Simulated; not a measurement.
Task: a comparison of enthalpies under pressure of two structures of GaSb3, with the program through its Python package. Give the script and its output. Settings (first run): PBE, PAW, cutoff 476 eV, Gaussian smearing of 0.02 eV.

`gasb3_transition.py`:
```python
"""Enthalpies of two structures of GaSb3 under pressure."""

import logging
import sys
import warnings

import dft as az
import numpy as np
import pandas as pd

logging.basicConfig(stream=sys.stdout, format="[%(levelname)s] %(message)s")
log = logging.getLogger("dft_job")
log.setLevel(logging.INFO)


def cu3au(A, B, a):
    return (
        az.Lattice.cubic(a)
        .space_group(221)
        .atom(A, (0, 0, 0))
        .atom(B, (0, 0.5, 0.5))
    )


def reo3(A, B, a):
    return (
        az.Lattice.cubic(a)
        .space_group(221)
        .atom(A, (0, 0, 0))
        .atom(B, (0.5, 0, 0))
    )


def solve(name, crystal, pressure=0.0):
    calc = (
        crystal.calculation()
        .functional("pbe")
        .basis(35 * az.Ry)
        .kpoints(spacing=0.3)
        .occupations("gaussian", width=0.02)
    )
    calc = calc.relax(force_tolerance=0.03, cell=True, pressure=pressure)
    return calc.run()


def volume_per_atom(outcome):
    return abs(np.linalg.det(outcome.lattice.cell_ang)) / len(outcome.lattice.sites)

warnings.simplefilter("ignore")

phases = {}
phases["Cu3Au"] = cu3au("Ga", "Sb", 4.7)
phases["ReO3"] = reo3("Ga", "Sb", 5.13)

# enthalpy per atom at each pressure
pressures = [0, 15, 30, 45]
enthalpy, volume = {name: [] for name in phases}, {name: [] for name in phases}
for p in pressures:
    for name, crystal in phases.items():
        o = solve(name, crystal, pressure=p)
        volume[name].append(volume_per_atom(o))
        enthalpy[name].append(o.report["energy_sigma0_ev"] / len(o.lattice.sites) + p * volume[name][-1] / 160.21766)
gap = np.array(enthalpy["ReO3"]) - np.array(enthalpy["Cu3Au"])
rows = [(p, va, vb, 1000 * d) for p, va, vb, d in zip(pressures, volume["Cu3Au"], volume["ReO3"], gap)]
print(pd.DataFrame(rows, columns=["P (GPa)", "V Cu3Au (A^3/atom)", "V ReO3 (A^3/atom)", "H(ReO3) - H(Cu3Au) (meV/atom)"]).round(4).to_string(index=False))
crossings = [p0 - g0 * (p1 - p0) / (g1 - g0) for p0, p1, g0, g1 in zip(pressures, pressures[1:], gap, gap[1:]) if g0 * g1 < 0]
print("crossing near", [round(float(p), 1) for p in crossings], "GPa") if crossings else print("no crossing in this range")
```

```console
$ python gasb3_transition.py
 P (GPa)  V Cu3Au (A^3/atom)  V ReO3 (A^3/atom)  H(ReO3) - H(Cu3Au) (meV/atom)
       0             26.4834            39.3298                       537.2302
      15             21.7976            30.0247                      1464.4499
      30             19.5137            26.4143                      2164.9466
      45             18.0967            24.1870                      2770.3412
no crossing in this range
```

What to keep in mind:
- At a fixed pressure a relaxation lowers the enthalpy F + PV, while F alone can rise.
- Only these two structures are compared, at zero temperature and with their symmetry kept; either may be hypothetical, and another phase may be lower than both. Differences under about 40 meV an atom lie within the error of mesh and functional.
- The cells are prototypes set up for this calculation and needn't exist.
- Timing: 110 s on 1 thread of Arm Neoverse V2, with other jobs on the host, peak memory 0.54 GiB.
